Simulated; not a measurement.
BaBr₂ — 79Br NMR of the central transition

Cell: an entry of the Crystallography Open Database (COD), its atoms then relaxed with PBE in this cell.

```cif
data_BaBr2
_symmetry_space_group_name_H-M 'Pnma'
_symmetry_Int_Tables_number 62
_cell_length_a 8.2760
_cell_length_b 4.9560
_cell_length_c 9.9190
_cell_angle_alpha 90.000
_cell_angle_beta 90.000
_cell_angle_gamma 90.000
loop_
_atom_site_label
_atom_site_type_symbol
_atom_site_symmetry_multiplicity
_atom_site_Wyckoff_symbol
_atom_site_fract_x
_atom_site_fract_y
_atom_site_fract_z
Ba Ba 4 c 0.2465 0.2500 0.1155
Br5 Br 4 c 0.0254 0.2500 0.8322
Br9 Br 4 c 0.1422 0.2500 0.4278
```

One atom of each set is listed.

Computed with an electronic-structure code: DFT, r2SCAN, plane waves and PAW, scalar-relativistic, 500 eV cutoff, Γ-centred 4×6×3 k-points, Fermi–Dirac smearing 0.02 eV.

79Br has I = 3/2 and Q = 308.7 mb (Pyykkö 2018); at 16.4 T its Larmor frequency is ν₀ = 175.5 MHz. Only the quadrupole interaction is simulated: positions count from each site's isotropic chemical shift, and shift anisotropy, dipolar and J coupling are left out.

The Br sites: Br5 (4 atoms; 5 Ba at 3.35–3.79 Å); Br9 (4 atoms; 4 Ba at 3.22–3.30 Å).

Fitted components of the simulated spectrum:

```
component  |C_Q| (MHz)     η
        A         28.2  0.08
        B         34.3  0.10
```

Task: Which site most likely gives which component?

Result: By the calculation, A is Br5, B is Br9. Like point charges on the first shell alone (each adding as 1/d³) would give the same order.

Without spin–orbit coupling (the program notes it for Ba) the gradients can shift by some per cent, and by up to a factor of two, as the program warns.

Hardware: 1 thread of Arm Neoverse V1 (aarch64; 8 cores open to the job, memory cap 2.5 GiB, no GPU), a shared host with a load of 0.3 a core. Wall time 1.8 min, CPU time 1.8 min, peak memory 1.6 GiB.
